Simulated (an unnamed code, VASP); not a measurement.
## One calculation of Ga, two programs

```xyz
1
Lattice="2.7165 0.0000 0.0000 0.0000 2.7165 0.0000 0.0000 0.0000 2.7165" Properties=species:S:1:pos:R:3 pbc="T T T"
Ga    0.0000    0.0000    0.0000
```

The cell was built by a generator and needn't be a form met in nature.

Alike in both runs: task relaxation of cell and atoms; functional revPBE; k mesh 10 × 10 × 10; occupations fermi-dirac, width 0.05 eV; no spin polarisation.

|  | VASP | unnamed code |
| --- | --- | --- |
| version | VASP 6.6.1 | unnamed code |
| potentials or method | VASP PAW PBE potentials, release 64 (Ga_d) | unnamed-code PAW |
| plane-wave cutoff (eV) | 600 | 420 |
| valence electrons in the cell | 13 | 13 |

|  | VASP | unnamed code | unnamed code less VASP |
| --- | --- | --- | --- |
| gap on the k mesh at the Fermi level, each at its own relaxed structure (eV) | none | none | - |
| relaxed volume (Å³/atom) | 20.85 | 20.82 | -0.034 |
| relaxed cell length with the largest relative difference (Å) | 2.752 | 2.751 | -0.0015 |
| energy change over the relaxation (meV/atom) | -4 | -3 | +0.5 |

A gap of «none» marks a metal or a gap that the smearing closes.

Caveats: the PAW data sets were made with another functional, which shifts forces and pressure a little (VASP); the plane-wave basis is chosen anew once the cell has moved, so the energies of steps on either side of that aren't comparable (unnamed code); the PAW data sets come from PBE, with cores solved anew for the run's functional, which leaves a small shift of forces and pressure (unnamed code).

Cost of the runs:

|  | VASP | unnamed code |
| --- | --- | --- |
| wall time | not given | 2.3 s |
| run on | 1 core | 2 threads |
| processor | Intel Xeon 6975P-C (Granite Rapids) | Arm Neoverse V2 |
| launch command | `mpirun -np 1 vasp_std > vasp.out` | `dft run input.yaml --threads 2 --pin off --max-ram 5632MiB --backend cpu --events-out ev --progress --plain --runs-dir out` |

Each time is that of a single run on a host shared with other jobs, which can slow it. The unnamed code's time covers its whole relaxation, of 5 steps. The unnamed code was a development build. These times show the scale of the cost.
